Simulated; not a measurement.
This input for ThIn₃ (AuCu3-type structure) was spoiled on purpose:

```yaml
crystal:
  lattice:
    - [4.8673475205, 0.0, 0.0]
    - [0.0, 4.8673475205, 0.0]
    - [0.0, 0.0, 4.8673475205]
  atoms:
    - { symbol: Th, position: [0.0, 0.0, 0.0] }
    - { symbol: In, position: [0.0, 0.5, 0.5] }
    - { symbol: In, position: [0.5, 0.5, 0.0] }
    - { symbol: In, position: [0.5, 0.0, 0.5] }
basis:
  ecutwfc: 500
  ecutrho_ratio: 4
kpoints:
  mp_grid: { grid: [0, 8, 8] }
hamiltonian:
  xc: r2scan
scf:
  occupations: { method: gaussian, width: 0.05 }
  max_iter: 100
output:
  forces: true
  stress: true
```

Launched as:
```sh
dft run input.yaml --threads 4 --pin off --max-ram 8192MiB --backend cpu --events-out ev --progress --plain --runs-dir out
```

**Question.** What is wrong with it?

**Answer.** A k-mesh with a zero. Against the sound input: kpoints.mp_grid.grid: [8, 8, 8] → [0, 8, 8] (the cap on iterations is only a precaution).

What the program printed:

```
Error: invalid value for `kpoints.mp_grid.grid`: each dimension must be in 1..=255
```

The input was refused before any iteration. Cost: 0.18 s on 4 threads of Arm Neoverse V1 (shared host), peak memory 0.095 GiB. The run before the change (r²SCAN, 500 eV, 8×8×8 mesh) gave:

| run | P (GPa) | gap on the mesh (eV) | cell moment (μB) | largest force component (eV/Å) |
| --- | --- | --- | --- | --- |
| sound | -5.1 | metal | – | 0.000 |

The start was a prototype's sites filled with these elements; the Crystallography Open Database holds the compound in this structure.
